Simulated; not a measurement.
input.yaml

```yaml
crystal:
  lattice:
    - [-2.5662844718, 2.3749269021, 1.4158361029]
    - [2.3749269021, -2.5662844718, 1.4158361029]
    - [3.0131104212, 3.0131104212, -1.7663078423]
  atoms:
    - { symbol: Ga, position: [0.9895002064, 0.0104997936, 1.0] }
    - { symbol: Ga, position: [0.7604997936, 0.2395002064, 0.5] }
hamiltonian:
  xc: pbe
  pseudopotentials:
    kind: paw
    paw:
      Ga: "pseudopotentials/Ga.paw"
basis:
  ecutwfc: 420
  fft_grid_basis: typed
kpoints:
  mp_grid: { grid: [15, 15, 9], shift: [0, 0, 0] }
magnetization:
  spin_polarized: false
scf:
  occupations: { method: fermi_dirac, width: 0.1 }
  lower_state_search: "off"
output:
  stress: true
```

Output

```
Engine: dft, x86_64-unknown-linux-gnu
Pseudopotentials: kind: paw
Pseudopotential: Ga, paw, valence charge 13, recommended cutoff 420 eV (normal) 
Functional definition: PBE
  parameter kappa = 0.804
  parameter beta = 0.06672455060314922
  exchange = pbe_x(kappa = kappa, mu = beta*pi^2/3)
  correlation = pbe_c(beta = beta)
Crystal: 2 atoms, lattice volume = 40.489 Å³
Basis set: ecut = 420 eV, 793 PW (Γ)
Bands: 17, of which v1, the nominal top of the filled ones, is band 13 counted from 1 (12 counted from 0)
Symmetry: 4 space group operations
Space group: C2/c (ITA 15), of the structure as read, at distance tolerance 3.4e-5 Å
k-points: 544 of 2025
Non-local potential: Ga, projectors of the file, l = 0: 2, l = 1: 2, l = 2: 3, l = 3: 1
PAW form: soft (Blöchl's): semilocal exchange-correlation on the pseudo side does not see the compensation charge
PAW one-centre angular grid: Ga, 590 points (default); XC on 64 Gauss nodes
Initial density: superposition of atomic densities (neutral atoms: chi_scale 0, normalization atom), corrected by the library's trained network
Initial wavefunctions: pseudopotential atomic-orbital guess
Functional: x = pbe(κ = 0.804, μ = 0.2195149727645171), c = pbe(β = 0.06672455060314922)
SCF iter   1: F=—  HF=-7565.974484 eV  |F-HF|=—  |Δ(HF+E_count)|=         —  Δρ=1.02e-3  dr2=3.01e-4  ethr=1.77e-3  ⟨swp⟩=5.0  Hψ=40527  notcnv=0
SCF iter   2: F=—  HF=-7565.973974 eV  |F-HF|=—  |Δ(HF+E_count)|=   5.11e-4  Δρ=6.88e-4  dr2=1.40e-4  ethr=1.16e-6  ⟨swp⟩=2.7  Hψ=20919  notcnv=0
SCF iter   3: F=—  HF=-7565.974076 eV  |F-HF|=—  |Δ(HF+E_count)|=   1.02e-4  Δρ=3.70e-4  dr2=3.17e-5  ethr=5.37e-7  ⟨swp⟩=2.0  Hψ=16333  notcnv=0
SCF iter   4: F=—  HF=-7565.974037 eV  |F-HF|=—  |Δ(HF+E_count)|=   3.84e-5  Δρ=1.13e-4  dr2=2.43e-6  ethr=1.22e-7  ⟨swp⟩=2.0  Hψ=15727  notcnv=0
SCF iter   5: F=—  HF=-7565.974037 eV  |F-HF|=—  |Δ(HF+E_count)|=   6.25e-7  Δρ=3.83e-5  dr2=3.76e-7  ethr=9.33e-9  ⟨swp⟩=2.0  Hψ=15320  notcnv=0
SCF iter   6: F=-7565.974037 eV  HF=-7565.974037 eV  |F-HF|=3.24e-8  |Δ(HF+E_count)|=   3.89e-7  Δρ=1.17e-5  dr2=3.28e-8  ethr=3.85e-10  ⟨swp⟩=4.2  Hψ=32872  notcnv=0
SCF 1 converged in 6 iterations: F = -7565.974037 eV  dr2 = 3.28e-8
SCF converged after 6 iterations
Free energy (F): -7565.974037 eV
Harris-Foulkes:  -7565.974037 eV  (|F-HF|=3.24e-8)
Internal energy: -7565.947624 eV  (E = F + TS)
E sigma→0 (E₀):  -7565.960831 eV
Entropy (-TS):   -0.026413 eV (-13.207 meV/atom)
Fermi energy:    8.708945 eV
--- Per-component energies (eV) ---
  E_band       = -94.656781
  E_kinetic    = 228.451057
  E_local      = -3708.363912  (includes V_loc(G=0)·N_el)
  E_nonlocal   = 844.091829
  E_hartree    = 1733.871155
  E_xc         = -138.250124
  E_vxc        = -115.567620  (∫ρ·V_xc dr)
  E_paw        = -3970.874145  (= ΣΔE_a)
  E_vpaw       = -811.001073  (= ΣTr[D̂ρ^β])
  E_aug_tail   = -0.000243  (compensation charges beyond the density's cutoff)
  E_ewald      = -2554.873241
  E_smearing   = -0.026413  (= −TS)
  E_closure    = -0.000000  (closes the sum)
  Σ components = -7565.974037   (vs F -7565.974037, Δ=0.00e0)
--- Stress (GPa, compression-positive) ---
       -1.389747       0.160883      -0.045618
        0.160883      -1.389747      -0.045618
       -0.045618      -0.045618      -1.887601
  P = ⅓ Tr σ = -1.5557 GPa (-15.557 kbar)
```

Command:

```sh
dft run input.yaml --threads 1 --pin off --max-ram 3584MiB --backend cpu --events-out ev --progress --plain --runs-dir out
```

On 1 thread of Intel(R) Xeon(R) Platinum 8259CL CPU @ 2.50GHz (Skylake/Cascade Lake) (shared host) this took about 28 s of wall time and 25 s of CPU time.
